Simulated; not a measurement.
# Sr3Ti2O7 under strain: 87Sr NMR of the central transition

Cell: a structure deposited in the COD, relaxed with PBE at fixed cell and then changed (z stretched by 1 %, ions relaxed).

```xyz
12
Lattice="-1.9495 1.9495 10.3020 1.9495 -1.9495 10.3020 1.9495 1.9495 -10.3020" Properties=species:S:1:pos:R:3 pbc="T T T"
Sr    0.0000    0.0000   10.3020
Sr    0.0000    0.0000    6.4959
Sr    0.0000    0.0000   14.1081
Ti    0.0000    0.0000    2.0121
Ti    0.0000    0.0000   18.5919
O     0.0000    0.0000    0.0000
O     0.0000    0.0000    3.9896
O     0.0000    0.0000   16.6144
O     0.0000    1.9495    1.9841
O     1.9495    0.0000    1.9841
O     1.9495    0.0000    8.3179
O     0.0000    1.9495    8.3179
```

Sites (sets of like atoms) are named by element and the number of their first atom in this list.

All values are calculated (DFT, PBE, plane waves and PAW, scalar-relativistic, 420 eV cutoff, Γ-centred 11×11×11 k-points, Fermi–Dirac smearing 0.02 eV), not measured.

87Sr has I = 9/2 and Q = 305.0 mb (Pyykkö 2018); at 9.4 T its Larmor frequency is ν₀ = 17.4 MHz. Only the quadrupole interaction is simulated: positions count from each site's isotropic chemical shift, and shift anisotropy, dipolar and J coupling are left out.

The Sr sites: Sr1 (atom 1; 12 O at 2.76–2.78 Å); Sr2 (atoms 2, 3; 9 O at 2.51–2.76 Å).

Fitted components of the simulated spectrum:

```csv
component,|C_Q| (MHz),η
A,10.6,0.00
B,28.4,0.00
```

Task: Which site most likely gives which component?

Result: By the calculation, A is Sr1, B is Sr2. An axis of threefold or higher order runs through Sr1 and Sr2, so V_zz lies along it and η is zero. Like point charges on the first shell alone (each adding as 1/d³) would give the same order.

Without spin–orbit coupling (the program notes it for Sr) the gradients can shift by some per cent, and by up to a factor of two, as the program warns.

The relaxation (4 steps) took 97 s of wall time (6.3 min of CPU time) and 1.3 GiB at its peak, on 4 threads of Arm Neoverse V1 (aarch64; 8 cores open to the job, memory cap 8.0 GiB, no GPU), a shared host with a load of 0.9 a core.
